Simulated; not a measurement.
Crystal: MoP.

```
Mo P
1.0
     0.00000    2.65266    2.65266
     2.65266    0.00000    2.65266
     2.65266    2.65266    0.00000
Mo P
1 1
Direct
  0.50000 0.50000 0.50000
  0.00000 0.00000 0.00000
```

The cell was built by a generator and needn't be a form met in nature.

* Program: an electronic-structure code
* Task: relaxation of cell and atoms
* Functional: LDA
* Potentials or basis: built-in PAW
* Cutoff: 420 eV (not typed: the program's choice for these potentials)
* k mesh: 9 × 9 × 9
* Occupations: fermi-dirac, width 0.05 eV
* Spin: no spin polarisation

At the start: volume 18.67 Å³/atom.

Q: Where does the relaxation end?

A: It ends after 6 steps and the volume is 14.49 Å³/atom (-22.4 %); space group Fm-3m (No. 225, to 0.05 Å).

The path:
```
step  energy change (eV)  largest force (eV/Å)  volume (Å³)
   1              0.0000                0.0000        37.33
   2             -0.8276                0.0000        32.13
   3             -0.9625                0.0000        27.48
   4             -1.0175                0.0000        29.26
   5             -1.0193                0.0000        28.98
   6             -1.0185                0.0000        28.98
```

Final structure:
```
CELL_PARAMETERS angstrom
0.00000 2.43795 2.43795
2.43795 0.00000 2.43795
2.43795 2.43795 0.00000
ATOMIC_POSITIONS crystal
Mo 0.50000 0.50000 0.50000
P 0.00000 0.00000 0.00000
```

Caveat: the volume moved by over 15 %; the plane-wave basis is chosen anew once the cell has moved, so the energies of steps on either side of that aren't comparable; the PAW data sets come from PBE, with cores solved anew for the run's functional, which leaves a small shift of forces and pressure.

The LDA cell relaxation behind this (2 atoms in its input) took 3.8 s on 2 threads of Arm Neoverse V2, with a peak memory of 0.29 GiB. Command: `dft run input.yaml --threads 2 --pin off --max-ram 5632MiB --backend cpu --events-out ev --progress --plain --runs-dir out`. The host was shared with other jobs. The program was a development build.
